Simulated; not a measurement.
The alloy (Zn,Cd)S on the zincblende lattice, x the share of Cd, all cells relaxed with r2SCAN. Computed values alone, no measurements; non-magnetic cells, some hypothetical.

End members: ZnS (x = 0) with 19.55 Å³ an atom and an HSE06 gap of 3.38 eV (Γ); CdS (x = 1) with 25.39 Å³ and 2.11 eV (Γ). An ordered cell: ZnCdS2 (P-4m2, 4 atoms, x = 0.500).

**Question.** What volume does Vegard's law give at x = 0.500, and how far is the ordered cell from it?

**Answer.** Lengths go as V^(1/3): 2.6939 and 2.9391 Å at the ends, so (1 − x) × 2.6939 + x × 2.9391 = 2.8165 Å and V = 22.34 Å³ an atom. The relaxed cell has 22.32 Å³, -0.1 % from Vegard's value.

**Question.** The HSE06 gap of that cell is 2.55 eV (Γ). What bowing does it imply?

**Answer.** The straight line gives (1 − x) × 3.38 + x × 2.11 = 2.745 eV, so b = (2.745 − 2.55)/(x(1 − x)) = +0.195/0.2500 = 0.78 eV. It belongs to this ordering; a random alloy can bow more or less.

Spin-orbit coupling is left out.

The meshes of the hybrids are coarse, so their gaps aren't converged to the digits shown.

Cost: 13 timed runs behind this (inputs of 2 to 4 atoms) took 1.1 to 67 s of wall time each (median 7.3 s), on 2 to 4 threads of Arm Neoverse V1 or Arm Neoverse V2 (where recorded). Some hosts were shared, so the times are rough. The program was a development build.
